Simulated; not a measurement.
Theory: DFT PBE, scalar-relativistic, plane waves, PAW. All cells share a 420 eV cutoff and Γ-centred k meshes spaced at most about 0.3 Å⁻¹ (about 0.25 or finer for metals, 2π included). No spin polarisation in the final relaxations.

These are static total energies at zero pressure. All come from trial cells, and lower structures may exist.

Task: These unrelaxed guesses for LiGaI2 are each relaxed within their symmetry. Order them by the energy at which they end, lowest first.
A.

```xyz
4
Lattice="3.0367 -5.4803 0.0000 3.0367 5.4803 0.0000 0.0000 0.0000 3.9438" Properties=species:S:1:pos:R:3 pbc="T T T"
Li    0.0000    0.0000    0.0000
Ga    3.0367    0.0000    0.0000
I     3.0367   -1.8835    1.9719
I     3.0367    1.8835    1.9719
```

B.

```xyz
4
Lattice="3.6793 0.0000 0.0000 -1.8396 3.1864 0.0000 0.0000 0.0000 9.9953" Properties=species:S:1:pos:R:3 pbc="T T T"
Li    1.8396    1.0621    4.9976
Ga    0.0000    2.1242    0.0000
I     0.0000    2.1242    6.7676
I     0.0000    2.1242    3.2277
```

C.

```xyz
4
Lattice="2.0209 1.1668 7.9807 -2.0209 1.1668 7.9807 0.0000 -2.3335 7.9807" Properties=species:S:1:pos:R:3 pbc="T T T"
Li    0.0000    0.0000   11.9711
Ga    0.0000    0.0000    0.0000
I     0.0000    0.0000   18.4987
I     0.0000    0.0000    5.4435
```

D.

```xyz
4
Lattice="-2.7058 2.7058 4.6449 2.7058 -2.7058 4.6449 2.7058 2.7058 -4.6449" Properties=species:S:1:pos:R:3 pbc="T T T"
Li    0.0000    0.0000    4.6449
Ga    0.0000    0.0000    0.0000
I     0.0000    0.0000    2.2017
I     0.0000    0.0000    7.0881
```

Result: C (ends in R-3m, 0 meV/atom), B (ends in P-6m2, 297 meV/atom), D (ends in I4/mmm, 0.33 eV/atom), A (ends in Cmmm, 0.57 eV/atom).

Weakly bound directions are ill-defined at this level, which has no dispersion term (I4/mmm, Cmmm), and this can change margins and order among such cells. Spin–orbit coupling, which can matter for I, is left out. A magnetic state wasn't ruled out in cells without spin, among them Cmmm. With atoms moved at random, R-3m came back. Other cells relaxed within their symmetry can be saddle points. Some structure types and database cells were kept out of the candidates from the start, so a known form may be missing.

Cost: 4 of the runs behind this (PBE cell relaxation; inputs of 4 atoms) took 20 s to 5.4 min of wall time each, on one thread of Intel Xeon 6975P-C (Granite Rapids). Launch command: `dft run input.yaml --threads 1 --pin off --max-ram 2560MiB --backend cpu --events-out ev --progress --plain --runs-dir out`. The hosts were shared, so the times are rough. The program was a development build.
